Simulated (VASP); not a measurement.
# SrTe: single point with PBE

SrTe:

```
Sr Te
1.0
     0.00000    3.21429    3.35276
     3.21429    0.00000    3.35276
     3.21429    3.21429    0.00000
Sr Te
1 1
Direct
  0.00000 0.00000 0.00000
  0.50000 0.50000 0.50000
```

The cell was built by a generator and needn't be a form met in nature.

The cell isn't the ideal one: biaxial_xy strain -4.1%.

| Item | Value |
| --- | --- |
| Program | VASP 6.6.1 |
| Task | single point |
| Functional | PBE |
| Potentials or basis | VASP PAW PBE potentials, release 64 (Sr_sv, Te) |
| Cutoff | 520 eV |
| k mesh | 6 × 6 × 6 |
| Occupations | fermi-dirac, width 0.02 eV |
| Spin | no spin polarisation |
| Dipole correction | no |
| Further INCAR settings | ALGO = Fast; EDIFF = 1e-06; NBANDS = 15 |

```json
{"Pressure": "3.9 GPa", "Band gap on the k mesh": "1.49 eV, indirect (least direct gap 2.21 eV)"}
```

Stress tensor (GPa, compression positive):
```
5.16 0.00 0.00
0.00 5.16 0.00
0.00 0.00 1.24
```

Levels at points of the mesh, in eV from the valence-band top:
```csv
k point,band 6,band 7,band 8,band 9,band 10,band 11
"(0.00, 0.00, 0.00)",-0.07,0.00,0.00,2.98,3.01,3.27
"(0.50, 0.00, 0.00)",-3.10,-1.30,-1.28,3.90,5.26,5.37
"(0.50, 0.50, 0.00)",-2.23,-0.71,-0.71,1.49,4.16,4.81
"(0.50, 0.00, 0.50)",-2.08,-0.87,-0.85,1.49,4.05,4.93
```

Wall time 27 s on 1 thread of Intel(R) Xeon(R) Platinum 8488C (Sapphire Rapids) (shared host), peak memory 0.21 GiB.

Caveat: spin-orbit coupling is left out, which moves the levels of the heavy elements. A k mesh can miss the band edges.
